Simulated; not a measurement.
Theory: DFT PBE, scalar-relativistic, plane waves, PAW, and for the lanthanide a 4f-in-core norm-conserving potential. All cells share a 690 eV cutoff and Γ-centred k meshes spaced about 0.3 Å⁻¹ or finer (0.25 for metals, 2π included). No spin polarisation.

Temperature and zero-point effects are left out.

Compare these two cells of SmTa3Cl2, each relaxed at this level.

A.

```cif
data_structure
_symmetry_space_group_name_H-M 'P4mm'
_symmetry_Int_Tables_number 99
_cell_length_a 4.4590
_cell_length_b 4.4590
_cell_length_c 6.9911
_cell_angle_alpha 90.000
_cell_angle_beta 90.000
_cell_angle_gamma 90.000
_cell_volume 139.00
loop_
_atom_site_label
_atom_site_type_symbol
_atom_site_symmetry_multiplicity
_atom_site_Wyckoff_symbol
_atom_site_fract_x
_atom_site_fract_y
_atom_site_fract_z
_atom_site_occupancy
Sm1 Sm 1 b 0.50000 0.50000 0.47206 1
Ta1 Ta 1 a 0.00000 0.00000 0.63886 1
Ta2 Ta 2 c 0.50000 0.00000 0.84810 1
Cl1 Cl 2 c 0.50000 0.00000 0.20705 1
```

B.

```cif
data_structure
_symmetry_space_group_name_H-M 'P-3m1'
_symmetry_Int_Tables_number 164
_cell_length_a 4.8676
_cell_length_b 4.8676
_cell_length_c 6.5126
_cell_angle_alpha 90.000
_cell_angle_beta 90.000
_cell_angle_gamma 120.000
_cell_volume 133.63
loop_
_atom_site_label
_atom_site_type_symbol
_atom_site_symmetry_multiplicity
_atom_site_Wyckoff_symbol
_atom_site_fract_x
_atom_site_fract_y
_atom_site_fract_z
_atom_site_occupancy
Sm1 Sm 1 a 0.00000 0.00000 0.00000 1
Ta1 Ta 2 d 0.33333 0.66667 0.55593 1
Ta2 Ta 1 b 0.00000 0.00000 0.50000 1
Cl1 Cl 2 d 0.33333 0.66667 0.93244 1
```

Question: Which form is favoured at zero pressure, and by what margin per atom?

Answer: B is lower, by 58 meV/atom. A has space group P4mm (No. 99), 23.2 Å³/atom and no gap on its mesh; B has space group P-3m1 (No. 164), 22.3 Å³/atom and no gap. Counting Cl atoms around Sm and Ta (those within 1.25 times the shortest such distance or 1.15 times the sum of covalent radii, 1.27 where that leaves under three; a plus sign parts nearer from farther groups; the shortest distance is added where it exceeds 1.18 times the sum of covalent radii; a slash parts the counts of unlike sites), A has Sm 4, Ta 1/4+4 from 3.8 Å and B has Sm 6, Ta 1/6+6 from 4.0 Å. The denser one is the lower, and pressure would at first widen the difference. In A, around Sm lie 4 Cl at 2.90 Å and 8 Ta at 3.36–3.45 Å; Ta on a site of symmetry 4mm is surrounded by 4 Ta at 2.67 Å and 4 Sm at 3.36 Å; around Cl lie 1 Ta at 2.51 Å, 2 Sm at 2.90 Å and 4 Cl at 3.15 Å; 1 more site not described. In B, Sm is surrounded by 6 Cl at 2.84 Å, 2 Ta at 3.26 Å and 6 Ta at 4.03 Å; Ta on a site of symmetry 3m is surrounded by 1 Cl at 2.45 Å, 6 Ta at 2.83–2.90 Å and 3 Sm at 4.03 Å; around Cl lie 1 Ta at 2.45 Å, 3 Sm at 2.84 Å and 3 Cl at 2.94 Å; 1 more site not described. Both come from trial cells of a structure search.

These runs have no spin–orbit coupling, which can matter for Ta. Trial moments fell under 0.15 μB along the way in P4mm and P-3m1; another start might hold them. With atoms moved at random, B (by 10 meV/atom) fell into a lower structure. A had no clear such test and can be a saddle point.

The lanthanide is trivalent by construction, without f bands, f moments or other valences.

Wall times, where recorded: PBE single point (4 runs, 6 atoms), 54 to 74 s each on one thread; PBE cell relaxation (2 runs, 6 atoms), 2.6 to 7 min each on one thread; PBE phonon run, 10 min on 3 threads. They ran on Arm Neoverse V1. Launch command of the longest: `dft run input.yaml --threads 3 --pin off --max-ram 8448MiB --backend cpu --events-out ev --progress --plain --runs-dir out`. Each time covers all that its run computed. The hosts were shared with other jobs. The program was a development build.
